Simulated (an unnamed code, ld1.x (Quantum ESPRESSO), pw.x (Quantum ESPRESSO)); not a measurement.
## From atom to crystal: TM potential for phosphorus (P)

* Element: phosphorus
* Generator: ld1.x (Quantum ESPRESSO) 7.5
* Type: norm-conserving Troullier–Martins (Kleinman–Bylander form)
* Functional: PBE
* Relativity: scalar-relativistic
* Frozen core: [Ne]
* Valence charge: 5
* Reference configuration: 3s2 3p3
* Partial waves: 3s (bound): rc 1.65 bohr; 3p (bound): rc 1.85 bohr; 3d channel at -0.15 Ry: rc 1.75 bohr
* Local potential: the d channel
* Core correction: none

Atomic tests: cutoffs needed: 21 Ry and 45 Ry (the cutoffs (Ry, on a coarse ladder) from which the occupation-weighted sum of valence levels, in a spherical-Bessel basis at the reference potential, stays within 10 and 1 mRy of its value at 400 Ry); ghost test: no extra level below or beside the all-electron valence levels (s, p, d, f tested) (spherical-Bessel basis up to 400 Ry, 20 bohr box); largest excitation error: +285 meV (all-electron minus pseudo) for 3s1 3p0, out of 7 test configurations.

Crystal test: fcc P in pw.x 7.5, no spin, 14³ k-points, Fermi–Dirac smearing 0.01 Ry, cutoffs 55/220 Ry. The reference is all-electron LAPW (unnamed code) with the same functional, mesh and smearing; V0 and B0 come from Birch–Murnaghan fits to the pressures at five volumes. Errors are pseudo minus all-electron; Δ is the rms difference of the E(V) curves that follow from these fits, minima aligned, over ±6 % about the mean V0. Mesh and smearing are coarse, so the numbers serve the comparison and aren't converged zero-temperature values; the lattice is a test structure that the element need not adopt.

```tsv
V (Å³/atom)	P all-electron (GPa)	P pseudo (GPa)
14.029	3.66	3.17
14.398	1.11	0.65
14.767	-1.13	-1.57
15.136	-3.12	-3.54
15.505	-4.89	-5.30
```

All-electron: a0 = 3.878 Å (V0 = 14.58 Å³/atom), B0 = 88.9 GPa.

Pseudopotential: mean pressure error (GPa): -0.44; a0 (Å): 3.871; a0 error (%): -0.17; B0 error (%): +0.9; Δ (meV/atom): 1.4.

Q: At the middle volume, how do free energy and pressure move when the wave cutoff is lowered (ecutrho kept at four times it)?

A:

```json
{"cutoff (Ry)": "25", "shift of F (meV/atom)": "+109.9", "shift of P (GPa)": "-0.33"}
{"cutoff (Ry)": "33", "shift of F (meV/atom)": "+65.6", "shift of P (GPa)": "-1.33"}
{"cutoff (Ry)": "44", "shift of F (meV/atom)": "+11.9", "shift of P (GPa)": "-0.80"}
```

The run at the middle volume (104 k-points, 6 iterations) took about 4.5 s on one core of a shared host (Neoverse-V2, 96 threads, 742 GiB, load 56).
